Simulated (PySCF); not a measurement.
Molecule: C2H6, in a box.

```xyz
8
Lattice="12.0000 0.0000 0.0000 0.0000 12.0000 0.0000 0.0000 0.0000 12.0000" Properties=species:S:1:pos:R:3 pbc="T T T"
C     5.6862    6.1532    5.3615
C     6.3398    5.8888    6.7065
H     6.0835    5.4913    4.5881
H     4.6059    5.9953    5.4050
H     5.8544    7.1812    5.0316
H     5.9426    6.5506    7.4799
H     7.4201    6.0466    6.6629
H     6.1715    4.8608    7.0365
```

Base run:

```yaml
Program: PySCF 2.14.0
Functional: RPBE
Potentials_or_basis: cc-pvdz (all-electron)
k_mesh: 1 × 1 × 1
Occupations: fixed
Spin: no spin polarisation
```

Its results: gap between the frontier levels 9.29 eV.

Q: The run is repeated on the same cell with these changes: functional from RPBE to LC-wPBE; dispersion from none to D3(BJ). What comes out?

A: Gap between the frontier levels 16.89 eV.

Several settings changed at once, so the effect can't be laid on one alone.

Caveats: this is a molecule in a periodic box at the Γ point, so its band gap is the HOMO-LUMO gap; the basis of atomic orbitals isn't converged, which shifts pressures, moduli and gaps.

Of two timed runs behind this (inputs of 8 atoms), the shorter took 9.5 s of wall time and the longer 62 s, on 2 threads of Intel Xeon at 2.7 GHz. The hosts were shared with other jobs.
